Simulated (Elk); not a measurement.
Eigenvalues along a path: TlBr (Fm-3m)

```
cell (Å)
  0.0000 2.8525 2.8525
  2.8525 0.0000 2.8525
  2.8525 2.8525 0.0000
atom  nuclear charge  fractional position
  1  81.00  0.0000 0.0000 0.0000
  2  35.00  0.5000 0.5000 0.5000
```

The cell is a prototype at a set volume, not relaxed; it needn't be the stable phase.

All numbers are PBE results (scalar-relativistic) from Elk 11.2.3 (with local patches), with a Γ-centred 9×9×9 k mesh, Fermi–Dirac smearing of 0.027 eV, R·Kmax = 7.5, lmax = 8, sphere radii Tl 2.40, Br 2.40 bohr, no spin polarisation. Methods: all-electron APW+lo with Dirac cores.

This run: nuclear charges 81.0 and 35.0.

Spin–orbit coupling is left out of the bands (the Dirac cores keep it), which matters for the heavy atoms. Elk's basis wasn't converged run by run; on seven test crystals its gaps without spin–orbit coupling lay within 0.04 eV of a second all-electron code.

Path points, in fractions of the reciprocal vectors: Γ (0.000, 0.000, 0.000), X (0.500, 0.000, 0.500), U (0.625, 0.250, 0.625), K (0.375, 0.375, 0.750), L (0.500, 0.500, 0.500), W (0.500, 0.250, 0.750). The distance column jumps between branches of the path. Levels in eV from the valence-band top; bands 9 to 22, counted from the lowest band of the run. The gap is 0.28 eV.

```
# k(1/Å) point b9 b10 b11 b12 b13 b14 b15 b16 b17 b18 b19 b20 b21 b22
0.000 Γ -17.66 -11.77 -11.77 -11.76 -11.76 -11.76 -5.35 -4.46 -4.46 -4.46 6.72 6.72 6.72 6.76
0.157 - -17.62 -11.80 -11.77 -11.76 -11.75 -11.75 -5.97 -4.51 -4.51 -3.63 5.44 6.01 6.01 6.18
0.315 - -17.51 -11.86 -11.77 -11.75 -11.71 -11.71 -6.65 -4.65 -4.65 -2.48 3.56 5.41 5.60 5.60
0.472 - -17.37 -11.89 -11.79 -11.73 -11.67 -11.67 -7.10 -4.87 -4.87 -1.93 2.51 4.76 5.53 5.53
0.629 - -17.24 -11.82 -11.80 -11.72 -11.62 -11.62 -7.34 -5.12 -5.12 -2.71 3.07 4.25 5.75 5.75
0.787 - -17.15 -11.84 -11.69 -11.58 -11.58 -11.57 -7.43 -5.37 -5.37 -4.03 3.90 4.34 6.18 6.18
0.944 - -17.11 -11.85 -11.67 -11.54 -11.54 -11.29 -7.38 -5.54 -5.54 -5.16 3.69 5.43 6.62 6.62
1.101 X -17.09 -11.85 -11.66 -11.51 -11.51 -11.14 -7.30 -5.65 -5.61 -5.61 3.62 5.87 6.82 6.82
1.231 - -17.08 -11.85 -11.69 -11.54 -11.53 -11.17 -7.24 -6.43 -5.52 -4.76 3.65 5.75 6.52 6.67
1.361 - -17.05 -11.83 -11.76 -11.58 -11.54 -11.24 -7.13 -7.08 -5.29 -3.87 3.60 5.46 5.80 6.50
1.491 U -17.01 -11.83 -11.82 -11.63 -11.56 -11.33 -7.67 -6.81 -4.93 -3.01 3.25 4.94 5.06 6.77
2.165 K -17.01 -11.83 -11.82 -11.63 -11.56 -11.33 -7.67 -6.81 -4.93 -3.01 3.25 4.94 5.06 6.77
2.311 - -16.98 -11.90 -11.82 -11.67 -11.59 -11.45 -8.07 -6.43 -4.46 -2.07 2.51 4.03 4.60 7.75
2.457 - -17.00 -11.95 -11.86 -11.71 -11.61 -11.53 -8.23 -6.01 -4.01 -1.21 1.69 3.35 4.22 8.58
2.603 - -17.09 -11.97 -11.89 -11.75 -11.65 -11.57 -8.17 -5.57 -3.74 -0.65 1.22 3.07 4.02 7.99
2.749 - -17.22 -11.94 -11.88 -11.76 -11.67 -11.60 -7.89 -5.18 -3.72 -1.00 1.75 3.29 4.05 7.52
2.895 - -17.38 -11.89 -11.84 -11.77 -11.71 -11.66 -7.41 -4.86 -3.92 -1.84 2.89 3.98 4.35 7.16
3.041 - -17.53 -11.84 -11.81 -11.76 -11.73 -11.71 -6.75 -4.63 -4.18 -2.81 4.24 4.95 4.99 6.92
3.187 - -17.63 -11.79 -11.78 -11.76 -11.75 -11.75 -5.95 -4.50 -4.38 -3.79 5.64 5.80 6.11 6.77
3.333 Γ -17.66 -11.77 -11.77 -11.76 -11.76 -11.76 -5.35 -4.46 -4.46 -4.46 6.72 6.72 6.72 6.76
3.492 - -17.62 -11.79 -11.79 -11.76 -11.75 -11.75 -6.04 -4.42 -4.42 -3.74 5.40 5.98 5.98 7.08
3.651 - -17.50 -11.83 -11.83 -11.77 -11.71 -11.71 -6.97 -4.29 -4.29 -2.74 3.97 4.94 4.94 6.95
3.810 - -17.33 -11.89 -11.89 -11.79 -11.67 -11.67 -7.78 -4.10 -4.10 -1.81 2.71 3.95 3.95 7.05
3.969 - -17.15 -11.95 -11.95 -11.82 -11.62 -11.62 -8.42 -3.90 -3.90 -1.02 1.69 3.16 3.16 7.52
4.128 - -17.00 -12.00 -12.00 -11.88 -11.60 -11.60 -8.81 -3.75 -3.75 -0.39 0.92 2.64 2.64 8.32
4.287 L -16.94 -12.02 -12.02 -11.90 -11.59 -11.59 -8.95 -3.69 -3.69 0.00 0.48 2.46 2.46 8.92
4.417 - -16.95 -12.00 -11.98 -11.89 -11.59 -11.58 -8.90 -3.97 -3.78 0.00 0.28 2.61 2.97 8.73
4.547 - -16.96 -11.98 -11.89 -11.85 -11.58 -11.58 -8.75 -4.61 -4.08 -0.75 0.89 3.07 3.77 8.54
4.677 - -16.97 -11.94 -11.79 -11.79 -11.57 -11.55 -8.50 -5.30 -4.61 -1.30 1.51 3.75 4.29 8.63
4.806 - -16.98 -11.91 -11.75 -11.73 -11.55 -11.44 -8.13 -5.90 -5.31 -1.61 2.08 4.34 4.48 8.51
4.936 - -16.99 -11.88 -11.72 -11.72 -11.53 -11.32 -7.67 -6.31 -6.03 -1.76 2.56 4.49 4.51 8.79
5.066 W -17.00 -11.87 -11.72 -11.72 -11.52 -11.26 -7.33 -6.46 -6.46 -1.80 2.77 4.47 4.47 9.11
5.204 - -17.01 -11.84 -11.78 -11.66 -11.52 -11.26 -7.24 -6.78 -6.14 -2.35 3.42 4.08 4.94 8.23
5.341 - -17.05 -11.82 -11.77 -11.60 -11.52 -11.22 -7.05 -6.94 -5.86 -3.46 3.81 4.79 5.40 7.50
5.479 - -17.08 -11.85 -11.69 -11.54 -11.52 -11.17 -7.24 -6.41 -5.67 -4.62 3.66 5.74 6.17 7.00
5.617 X -17.09 -11.85 -11.66 -11.51 -11.51 -11.14 -7.30 -5.65 -5.61 -5.61 3.62 5.87 6.82 6.82
```

Run time: the Elk run behind this (2 atoms in its input) took 24 s of wall time on one thread of Arm Neoverse V1. Launch command: `OMP_NUM_THREADS=1 elk`. The host was shared with other jobs.
